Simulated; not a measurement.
## Trial structures of Si3O2: starts and ends

Computed with DFT PBE, scalar-relativistic, plane waves, PAW. All cells share a 420 eV cutoff and Γ-centred k meshes spaced at most about 0.3 Å⁻¹ (about 0.25 or finer for metals, 2π included). No spin polarisation in the final relaxations.

Each guess was relaxed in cell and atoms at zero pressure, within the symmetry of its start. These are static total energies at zero pressure. Coordination counts O atoms around Si (those within 1.25 times the shortest such distance or 1.15 times the sum of covalent radii, 1.27 where that leaves under three; a plus sign parts nearer from farther groups; the shortest distance is added where it exceeds 1.18 times the sum of covalent radii; a slash parts the counts of unlike sites).

| guess | made from | start group | V start (Å³/atom) | end group | V end (Å³/atom) | coordination at the end | gap on mesh (eV) | E over the lowest end (meV/atom) |
| --- | --- | --- | --- | --- | --- | --- | --- | --- |
| 1 | Ce2O3 type | P321 | 11.4 | P321 | 16.7 | Si 2 | 0 | 606 |
| 2 | random cell | P4/mmm | 13.7 | P4/mmm | 13.0 | Si 1/4 | 0 | 227 |
| 3 | random cell | P-4m2 | 13.7 | ? | ? | ? | ? | ? |
| 4 | Sn3Pt2 type | P6_3/mmc | 11.5 | P6_3/mmc | 16.4 | Si 3/6+6 from 4.7 Å | 0 | 143 |
| 5 | random cell | P4mm | 13.5 | P4mm | 12.4 | Si 4/4 from 2.3 Å/4+4 from 3.1 Å | 0 | 0 |

Guess 3 as it starts:

```
Si O
1.0
     4.35364    0.00000    0.00000
     0.00000    4.35364    0.00000
     0.00000    0.00000    3.60172
Si O
3 2
Direct
  0.00000 0.00000 0.77843
  0.00000 0.00000 0.22157
  0.50000 0.50000 0.50000
  0.00000 0.50000 0.04660
  0.50000 0.00000 0.95340
```

Problem. Predict the end of this guess and its energy over the lowest end.

Solution. It ends in space group P-4m2 (No. 115), with a = 3.443 Å, c = 6.211 Å, 14.7 Å³/atom and no gap. It lies 0.56 eV/atom over the lowest end, above guess 2 and below guess 1. Counting O atoms around Si, this end has Si 2/4 from 2.5 Å and the lowest (guess 5) has Si 4/4 from 2.3 Å/4+4 from 3.1 Å. This end and the lowest (guess 5) both hold Si–Si pairs.

```xyz
5
Lattice="3.4431 0.0000 0.0000 0.0000 3.4431 0.0000 0.0000 0.0000 6.2107" Properties=species:S:1:pos:R:3 pbc="T T T"
Si    0.0000    0.0000    4.9672
Si    0.0000    0.0000    1.2435
Si    1.7215    1.7215    3.1054
O     0.0000    1.7215    1.2976
O     1.7215    0.0000    4.9132
```

Formation energies are uncorrected and refer to the elements' standard structures at the same level (O₂ as a molecule).

Problem. Is the lowest end bound against the elements?

Solution. Yes: its formation energy is −0.86 eV/atom. It lies below the elements, which doesn't yet make it stable against other compounds or structures.

No dispersion correction is applied, so the spacing and binding between layers, chains or molecules are poorly described (P6_3/mmc, P321), and this can change margins and order among such cells. The zero gap of P321 may come from the functional, which often closes small gaps, or the cell may be a true semimetal. Cells relaxed within their symmetry can be saddle points. A lower structure may well exist outside this small set. Some structure types and database cells were kept out of the candidates from the start, so a known form may be missing.

Run times: 5 of the runs behind this (PBE cell relaxation; inputs of 5 to 10 atoms) took 2.1 to 16 min of wall time each (median 8.2 min), on one thread of Intel Xeon at 2.5 GHz (Skylake/Cascade Lake). Launch command: `dft run input.yaml --threads 1 --pin off --max-ram 2560MiB --backend cpu --events-out ev --progress --plain --runs-dir out`. The hosts were shared, so the times are rough. The program was a development build.
